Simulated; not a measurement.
# 119Sn Mössbauer parameters in SiC with Sn replacing C

Cell: a supercell of SiC (space group P6_3mc) built from a COD entry, with the ions relaxed around the defect (PBE).

Space group P3m1 (No. 156); a = 6.1900, c = 15.1700 Å, γ = 120.00°.

| site | Wyckoff | site symmetry | x | y | z |
| --- | --- | --- | --- | --- | --- |
| Si1 | 1a | 3m. | 0.0000 | 0.0000 | 0.1538 |
| Si2 | 3d | .m. | 0.0005 | 0.5002 | 0.1291 |
| Si5 | 1a | 3m. | 0.0000 | 0.0000 | 0.6245 |
| Si6 | 3d | .m. | 0.9978 | 0.4989 | 0.6225 |
| Si9 | 3d | .m. | 0.1697 | 0.3394 | 0.2984 |
| Si11 | 1c | 3m. | 0.6667 | 0.3333 | 0.2946 |
| Si13 | 3d | .m. | 0.3347 | 0.1673 | 0.7881 |
| Si14 | 1b | 3m. | 0.3333 | 0.6667 | 0.7798 |
| Si17 | 3d | .m. | 0.2056 | 0.4113 | 0.9421 |
| Si19 | 1c | 3m. | 0.6667 | 0.3333 | 0.9590 |
| Si21 | 3d | .m. | 0.3339 | 0.1669 | 0.4594 |
| Si22 | 1b | 3m. | 0.3333 | 0.6667 | 0.4626 |
| Sn | 1a | 3m. | 0.0000 | 0.0000 | 0.0003 |
| C26 | 3d | .m. | 0.9909 | 0.4955 | 0.0037 |
| C29 | 1a | 3m. | 0.0000 | 0.0000 | 0.4999 |
| C30 | 3d | .m. | 0.9980 | 0.4990 | 0.4995 |
| C33 | 3d | .m. | 0.1720 | 0.3440 | 0.1758 |
| C35 | 1c | 3m. | 0.6667 | 0.3333 | 0.1698 |
| C37 | 3d | .m. | 0.3351 | 0.1676 | 0.6645 |
| C38 | 1b | 3m. | 0.3333 | 0.6667 | 0.6585 |
| C41 | 3d | .m. | 0.1691 | 0.3383 | 0.8222 |
| C43 | 1c | 3m. | 0.6667 | 0.3333 | 0.8332 |
| C45 | 3d | .m. | 0.3337 | 0.1668 | 0.3357 |
| C46 | 1b | 3m. | 0.3333 | 0.6667 | 0.3410 |

One atom of each set is listed.

Computed with an electronic-structure code: DFT, r2SCAN, plane waves and PAW, scalar-relativistic, 500 eV cutoff, Γ-centred 4×4×2 k-points, Fermi–Dirac smearing 0.01 eV.

Isomer shifts (against SnO₂) follow from the electron density at the nucleus, δ = α(ρ − ρ₀), with α = 0.093 mm s⁻¹ a₀³ and ρ₀ = 183072.84 a₀⁻³ from a line fitted to 8 measured compounds at this level of theory (rms miss 0.14 mm/s). ΔE_Q = ½eQV_zz(1 + η²/3)^½ with Q = -0.132 b for the 23.9 keV state.

(1) Where do the absorption lines lie?

## Answers

(1) Sn (1 atom a cell): δ = 2.25, |ΔE_Q| = 2.24 mm/s, a doublet at 1.13 and 3.37 mm/s.

The run isn't spin-polarised, and a state with spin may lie lower. The defect repeats with the cell of 48 atoms, so it feels its images: sites between two images don't show the values beside a lone defect, and zeros or small values of η there can come from the images' arrangement. The relaxation keeps the site symmetry 3m of the start, so the impurity can move only along its axis; a distortion that would localise the partly filled state isn't explored. The defect cell has no gap above 0.1 eV on its mesh, so the values can hang on the smearing and the k-mesh. Without spin–orbit coupling (the program notes it for Sn) the gradients can shift by some per cent, and by up to a factor of two, as the program warns. With these PAW files V_zz is typically within 2 to 3 % of all-electron values, but misses above 10 % occur on Sn. The cell keeps the host's lattice, where the r2SCAN pressure is 6 GPa.

The run behind this (48 atoms in its input) needed 3.1 min on one thread of Arm Neoverse V1, with a peak memory of 1.9 GiB. Launch command: `dft run input.yaml --threads 1 --pin off --max-ram 3072MiB --backend cpu --events-out ev --progress --plain --runs-dir out`. The machine was shared, and the program was a development build.
